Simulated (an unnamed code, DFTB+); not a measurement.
# Computed against measured: dipole moment

10 molecules with nitrogen; the dipole moment in D, computed less measured. Shapes, held fixed at every level: PBE0-D4/def2-TZVP. No vibrational averaging. Dipoles are compared by magnitude; molecules under 1 D, whose direction can flip, are left out. Programs: unnamed code, DFTB+ 25.1. Measured values: NIST CCCBDB.

Levels: A = DFTB2; B = r2SCAN-D4/def2-TZVPP; C = B3LYP-D4/def2-TZVPP; D = wB97M-V/def2-TZVPP.

```json
{"molecule": "HCN (hydrogen cyanide)", "measured": "2.98", "A": "-1.21", "B": "+0.04", "C": "+0.05", "D": "+0.06"}
{"molecule": "NH3 (ammonia)", "measured": "1.47", "A": "-0.63", "B": "+0.12", "C": "+0.13", "D": "+0.14"}
{"molecule": "CH2N2 (cyanamide)", "measured": "4.32", "A": "-1.04", "B": "+0.39", "C": "+0.32", "D": "+0.30"}
{"molecule": "C2H3N (isocyanomethane)", "measured": "3.85", "A": "-0.84", "B": "+0.12", "C": "+0.03", "D": "-0.04"}
{"molecule": "C3H2N2 (malononitrile)", "measured": "3.73", "A": "-1.20", "B": "+0.15", "C": "+0.13", "D": "+0.13"}
{"molecule": "CH5N (methylamine)", "measured": "1.31", "A": "-0.67", "B": "-0.03", "C": "-0.01", "D": "0.00"}
{"molecule": "C3H5N (propanenitrile)", "measured": "4.02", "A": "-1.35", "B": "+0.13", "C": "+0.08", "D": "+0.08"}
{"molecule": "C2H7N (dimethylamine)", "measured": "1.03", "A": "-0.55", "B": "-0.13", "C": "-0.10", "D": "-0.07"}
{"molecule": "C4H5N (pyrrole)", "measured": "1.84", "A": "+0.11", "B": "+0.10", "C": "+0.07", "D": "+0.11"}
{"molecule": "C5H9N (pivalonitrile)", "measured": "3.95", "A": "-1.23", "B": "+0.20", "C": "+0.16", "D": "+0.15"}
```

(1) Which level does best on this set, which worst, and which err to one side?

Answers

(1) 
```tsv
level	kind	mean error	mean absolute error	worst case
DFTB2	semi-empirical	-0.861	0.883	C3H5N
r2SCAN-D4/def2-TZVPP	meta-GGA	+0.109	0.141	CH2N2
B3LYP-D4/def2-TZVPP	global hybrid	+0.086	0.108	CH2N2
wB97M-V/def2-TZVPP	range-separated hybrid	+0.086	0.108	CH2N2
```

On this set B3LYP-D4/def2-TZVPP has the smallest mean absolute error and DFTB2 the largest. DFTB2 is too low in 9 of 10; r2SCAN-D4/def2-TZVPP is too high in 8 of 10; B3LYP-D4/def2-TZVPP is too high in 8 of 10; wB97M-V/def2-TZVPP is too high in 7 of 10. The tabulated value of C4H5N is in doubt (older tables, estimates, or at odds with other calculations) and kept here. Over the 9 molecules whose values aren't doubted the mean absolute errors are A 0.969; B 0.146; C 0.112; D 0.108. The smallest two are near a tie. The set is small.

Cost: 58 timed runs behind this, on 1 to 4 threads of various AMD EPYC, Arm Neoverse and Intel Xeon processors (where recorded), plus one NVIDIA H100 GPU for 4 of the runs. Among them: PBE0-D4/def2-TZVP vibrational analysis in the unnamed code (10 runs, 3 to 15 atoms), 3.6 s to 5.7 min each on 2 to 4 threads, plus one NVIDIA H100 GPU for one of the runs. Each time covers all that its run computed. Some hosts and some GPUs were shared with other jobs. The unnamed code was a development build.
